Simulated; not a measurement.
**AgF: a single-point run**

The task is a single-point run on AgF. The structure is shown as the input types it.

Program: an electronic-structure code. Level of theory: density functional or hybrid calculation with the settings of its input, plane waves. These are calculated values, not measurements.

2 further runs of the same task are left out: 2 that didn't finish.

**1. The starting structure**

It takes space group Fm-3m (No. 225, cubic). Conventional cell: a = 4.920 Å, b = 4.920 Å, c = 4.920 Å, α = 90.00°, β = 90.00°, γ = 90.00°. Around Ag (site symmetry m-3m) lie 6 F at 2.46 Å. F (site symmetry m-3m) has 6 Ag at 2.46 Å as nearest neighbours.

Coordinates:

```cif
data_structure
_symmetry_space_group_name_H-M 'P 1'
_symmetry_Int_Tables_number 1
_cell_length_a 3.4788
_cell_length_b 3.4788
_cell_length_c 3.4788
_cell_angle_alpha 60.000
_cell_angle_beta 60.000
_cell_angle_gamma 60.000
_cell_volume 29.77
loop_
_atom_site_label
_atom_site_type_symbol
_atom_site_fract_x
_atom_site_fract_y
_atom_site_fract_z
_atom_site_occupancy
Ag1 Ag 0.00000 0.00000 0.00000 1
F1 F 0.50000 0.50000 0.50000 1
```

**2. The run**

Contents of input.yaml:

```yaml
crystal:
  lattice:
    - [0.0, 2.4598884539, 2.4598884539]
    - [2.4598884539, 0.0, 2.4598884539]
    - [2.4598884539, 2.4598884539, 0.0]
  atoms:
    - { symbol: Ag, position: [0.0, 0.0, 0.0] }
    - { symbol: F, position: [0.5, 0.5, 0.5] }
kpoints:
  mp_grid: { grid: [6, 6, 6] }
hamiltonian:
  xc: pbe
scf:
  occupations: { method: cold, width: 1.5 }
  n_extra_bands: 4
output:
  forces: true
  stress: true
  eigenvalues: true
```

Launch:

```
> dft run input.yaml --threads 4 --pin off --max-ram 3686MiB --backend cpu --events-out ev --progress --plain --runs-dir out
```

Q: Will this input give a usable result? If not, why, and what should change?

The program finished normally. Convergence says nothing about whether the input makes sense.

The suspect setting: scf.occupations.width is 1.5. The width is far wider than usual, so occupations near the Fermi level are blurred and the entropy term grows.

Run again and compare: set scf.occupations.width to 0.05.

Time and hardware: of two timed runs behind this (inputs of 2 atoms), the shorter took 0.32 s of wall time and the longer 0.33 s, on 4 threads of Arm Neoverse V1. The hosts were shared with other jobs. The program was a development build.
